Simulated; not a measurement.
Level of theory: DFT PBE, scalar-relativistic, plane waves, PAW, and for the lanthanide a 4f-in-core norm-conserving potential. Settings: cutoff 690 eV, Γ-centred meshes spaced at most about 0.3 Å⁻¹, and about 0.25 Å⁻¹ or finer for metals (2π included), Gaussian smearing. No spin polarisation.

Each guess is relaxed in cell and atoms at zero pressure, on a coarse mesh first where it starts far from rest and then on a converged one. The steps can't lower the symmetry of the start, but it can rise. Energies are static (0 K, no zero-point motion).

Two unrelaxed guesses for HoGeF4:

Guess 1.

```yaml
crystal:
  lattice:
    - [0.00000, 3.66674, 3.66674]
    - [3.66674, 0.00000, 3.66674]
    - [3.66674, 3.66674, 0.00000]
  atoms:
    - { symbol: Ho, position: [0.00000, 0.00000, 0.00000] }
    - { symbol: Ge, position: [0.25000, 0.25000, 0.25000] }
    - { symbol: F, position: [0.12500, 0.62500, 0.62500] }
    - { symbol: F, position: [0.62500, 0.62500, 0.62500] }
    - { symbol: F, position: [0.62500, 0.12500, 0.62500] }
    - { symbol: F, position: [0.62500, 0.62500, 0.12500] }
```

Guess 2.

```yaml
crystal:
  lattice:
    - [4.38939, 0.00000, 0.00000]
    - [0.00000, 4.38939, 0.00000]
    - [0.00000, 0.00000, 5.19833]
  atoms:
    - { symbol: Ho, position: [0.00000, 0.00000, 0.50000] }
    - { symbol: Ge, position: [0.00000, 0.00000, 0.00000] }
    - { symbol: F, position: [0.00000, 0.50000, 0.79673] }
    - { symbol: F, position: [0.50000, 0.00000, 0.79673] }
    - { symbol: F, position: [0.00000, 0.50000, 0.20327] }
    - { symbol: F, position: [0.50000, 0.00000, 0.20327] }
```

Question: Do they relax into the same structure? If not, which is lower?

Answer: No. Guess 2 ends lower, by 1.26 eV/atom. Guess 1: F-43m at 16.4 Å³/atom → F-43m at 12.8 Å³/atom; Guess 2: P4/mmm at 16.7 Å³/atom → P4/mmm at 15.3 Å³/atom. Counting F atoms around Ge and Ho (those within 1.25 times the shortest such distance or 1.15 times the sum of covalent radii, 1.27 where that leaves under three; the shortest distance is added where it exceeds 1.18 times the sum of covalent radii), the end of guess 1 has Ho 12, Ge 12 from 2.8 Å and the end of guess 2 has Ho 8, Ge 8 from 2.6 Å. End of guess 1. Conventional cell: a = 6.739 Å. Ho has 12 F at 2.79 Å and 4 Ge at 2.92 Å; Ge has 12 F at 2.79 Å and 4 Ho at 2.92 Å; F is surrounded by 6 F at 2.37–2.39 Å, 3 Ho at 2.79 Å and 3 Ge at 2.79 Å. End of guess 2. Conventional cell: a = 3.985 Å, c = 5.763 Å. Ho is surrounded by 8 F at 2.36 Å and 2 Ge at 2.88 Å; Ge has 8 F at 2.57 Å and 2 Ho at 2.88 Å; F is surrounded by 2 Ho at 2.36 Å, 1 F at 2.53 Å, 2 Ge at 2.57 Å and 4 F at 2.82 Å.

Ends held by symmetry can be saddle points. Neither end is the lowest form computed: that has space group Cmmm (No. 65) and lies 143 meV/atom below the better end. In P4/mmm, F-43m an odd number of valence electrons (the lanthanide is held trivalent, its 4f shell in the core) allows no gap without spin; another valence of the lanthanide, a larger cell or a magnetic state could open one. A magnetic state wasn't ruled out in cells without spin, among them P4/mmm, F-43m. Some structure types and database cells were kept out of the candidates from the start, so a known form may be missing.

The lanthanide is trivalent by construction, without f bands, f moments or other valences.
